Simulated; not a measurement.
input.yaml

```yaml
crystal:
  lattice:
    - [2.6971692315, 0.0, 0.0]
    - [-1.3485846157, 2.3358170728, 0.0]
    - [0.0, 0.0, 8.6759695337]
  atoms:
    - { symbol: Re, position: [1.0, 0.0, 1.0] }
    - { symbol: Re, position: [1.0, 0.0, 0.5] }
    - { symbol: Re, position: [0.3333333333, 0.6666666667, 0.25] }
    - { symbol: Re, position: [0.6666666667, 0.3333333333, 0.75] }
hamiltonian:
  xc: blyp
  pseudopotentials:
    kind: paw
    paw:
      Re: "pseudopotentials/Re.paw"
basis:
  ecutwfc: 420
  fft_grid_basis: typed
kpoints:
  mp_grid: { grid: [14, 14, 4], shift: [0, 0, 0] }
magnetization:
  spin_polarized: false
scf:
  occupations: { method: fermi_dirac, width: 0.1 }
  lower_state_search: "off"
output:
  stress: true
```

and its output:

```
Engine: dft, aarch64-unknown-linux-gnu
Pseudopotentials: kind: paw
Pseudopotential: Re, paw, valence charge 15, recommended cutoff 420 eV (normal) 
Functional definition: BLYP
  parameter beta = 0.0042
  parameter a = 0.04918
  parameter b = 0.132
  parameter c = 0.2533
  parameter d = 0.349
  exchange = b88_x(beta = beta)
  correlation = lyp_c(a = a, b = b, c = c, d = d)
Crystal: 4 atoms, lattice volume = 54.659 Å³
Basis set: ecut = 420 eV, 1079 PW (Γ), exchange–correlation on 40×40×120 points (8 copies of the dense FFT grid, shifted against one another)
Bands: 36, of which v1, the nominal top of the filled ones, is band 30 counted from 1 (29 counted from 0)
Symmetry: 24 space group operations
Space group: P63/mmc (ITA 194), of the structure as read, at distance tolerance 3.8e-5 Å
k-points: 72 of 784
Non-local potential: Re, projectors of the file, l = 0: 3, l = 1: 2, l = 2: 2, l = 3: 1
PAW form: soft (Blöchl's): semilocal exchange-correlation on the pseudo side does not see the compensation charge
PAW frozen core: Re, regenerated for the run's functional, and the local potential with it (the file was generated under x = pbe(κ = 0.804, μ = 0.2195149727645171), c = pbe(β = 0.06672455060314922))
PAW one-centre angular grid: Re, 590 points (default); XC on 64 Gauss nodes
Initial density: superposition of atomic densities (neutral atoms: chi_scale 0, normalization atom), corrected by the library's trained network
Initial wavefunctions: pseudopotential atomic-orbital guess
Functional: x = b88, c = lyp
SCF iter   1: F=—  HF=-43569.087089 eV  |F-HF|=—  |Δ(HF+E_count)|=         —  Δρ=1.68e-2  dr2=1.30e-1  ethr=1.77e-3  ⟨swp⟩=5.2  Hψ=9275  notcnv=0
SCF iter   2: F=—  HF=-43569.068151 eV  |F-HF|=—  |Δ(HF+E_count)|=   1.89e-2  Δρ=9.67e-3  dr2=4.07e-2  ethr=2.16e-4  ⟨swp⟩=1.0  Hψ=3169  notcnv=0
SCF iter   3: F=—  HF=-43569.059841 eV  |F-HF|=—  |Δ(HF+E_count)|=   8.31e-3  Δρ=1.22e-3  dr2=4.64e-4  ethr=6.78e-5  ⟨swp⟩=2.1  Hψ=4034  notcnv=0
SCF iter   4: F=—  HF=-43569.059922 eV  |F-HF|=—  |Δ(HF+E_count)|=   8.10e-5  Δρ=1.71e-4  dr2=9.38e-6  ethr=7.73e-7  ⟨swp⟩=2.5  Hψ=3576  notcnv=0  defer=1
SCF iter   5: F=—  HF=-43569.059945 eV  |F-HF|=—  |Δ(HF+E_count)|=   2.31e-5  Δρ=5.20e-5  dr2=1.01e-6  ethr=1.56e-8  ⟨swp⟩=2.0  Hψ=3462  notcnv=0  defer=1
SCF iter   6: F=-43569.059945 eV  HF=-43569.059945 eV  |F-HF|=8.92e-9  |Δ(HF+E_count)|=   4.90e-7  Δρ=7.04e-6  dr2=1.57e-8  ethr=1.67e-10  ⟨swp⟩=3.0  Hψ=9411  notcnv=0
SCF 1 converged in 6 iterations: F = -43569.059945 eV  dr2 = 1.57e-8
SCF converged after 6 iterations
Free energy (F): -43569.059945 eV
Harris-Foulkes:  -43569.059945 eV  (|F-HF|=8.92e-9)
Internal energy: -43568.972210 eV  (E = F + TS)
E sigma→0 (E₀):  -43569.016078 eV
Entropy (-TS):   -0.087735 eV (-21.934 meV/atom)
Fermi energy:    26.810206 eV
--- Per-component energies (eV) ---
  E_band       = -131.428869
  E_kinetic    = 2192.075303
  E_local      = -2799.383838  (includes V_loc(G=0)·N_el)
  E_nonlocal   = 195.726860
  E_hartree    = 1029.927119
  E_xc         = -1605.071120
  E_vxc        = -1203.356419  (∫ρ·V_xc dr)
  E_paw        = -34755.016008  (= ΣΔE_a)
  E_vpaw       = -576.348744  (= ΣTr[D̂ρ^β])
  E_aug_tail   = -0.000323  (compensation charges beyond the density's cutoff)
  E_ewald      = -7827.897318
  E_core_change = 0.667115  (= ΣΔE_core)
  E_smearing   = -0.087735  (= −TS)
  E_closure    = -0.000000  (closes the sum)
  Σ components = -43569.059945   (vs F -43569.059945, Δ=0.00e0)
--- Stress (GPa, compression-positive) ---
       55.114577       0.000000       0.000000
        0.000000      55.114577       0.000000
        0.000000       0.000000      55.194722
  P = ⅓ Tr σ = 55.1413 GPa (551.413 kbar)
```

Time and hardware: the BLYP equation of state behind this (4 atoms in its input) took 3 s (wall time) on 2 threads of Arm Neoverse V1. The host was shared, and the program was a development build.
